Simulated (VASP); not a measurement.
# Sn: Mössbauer parameters, by spin-orbit coupling

Sn, I4_1/amd (no. 141), 2 atoms in the cell.

| Spin-orbit coupling | Quadrupole splitting of Sn (mm/s) |
|---|---|
| no | -0.350 |
| yes | -0.356 |

## Input of the first row

INCAR:
```
SYSTEM = Sn
  ALGO = Normal
  EDIFF = 1E-7
  ENCUT = 400
  GGA = PE
  ISMEAR = 1
  KPAR = 2
  LASPH = .TRUE.
  LCHARG = .FALSE.
  LEFG = .TRUE.
  LREAL = .FALSE.
  LWAVE = .FALSE.
  NELM = 120
  PREC = Accurate
  QUAD_EFG = -132
  SIGMA = 0.1
```

KPOINTS:
```
k-points
0
Gamma
  15 15 15
```

POSCAR:
```
Sn
1.0
   -2.9401404553      2.9401404553      1.5993019889
    2.9401404553     -2.9401404553      1.5993019889
    2.9401404553      2.9401404553     -1.5993019889
Sn
2
Direct
    0.0000000000      0.0000000000      0.0000000000
    0.7500000000      0.2500000000      0.5000000000
```

Commands:
```
cat potpaw_PBE.64/Sn_d/POTCAR > POTCAR
mpirun -np 2 vasp_std > vasp.out
```

Changes of the last row against the first:
```
+ LSORBIT = True
+ MAGMOM = 6*0
+ GGA_COMPAT = False
- mpirun -np 2 vasp_std > vasp.out
+ mpirun -np 2 vasp_ncl > vasp.out
```

VASP 6.6.1 took 66 s on 2 cores (Intel Xeon Platinum 8488C (Sapphire Rapids)), a shared host.
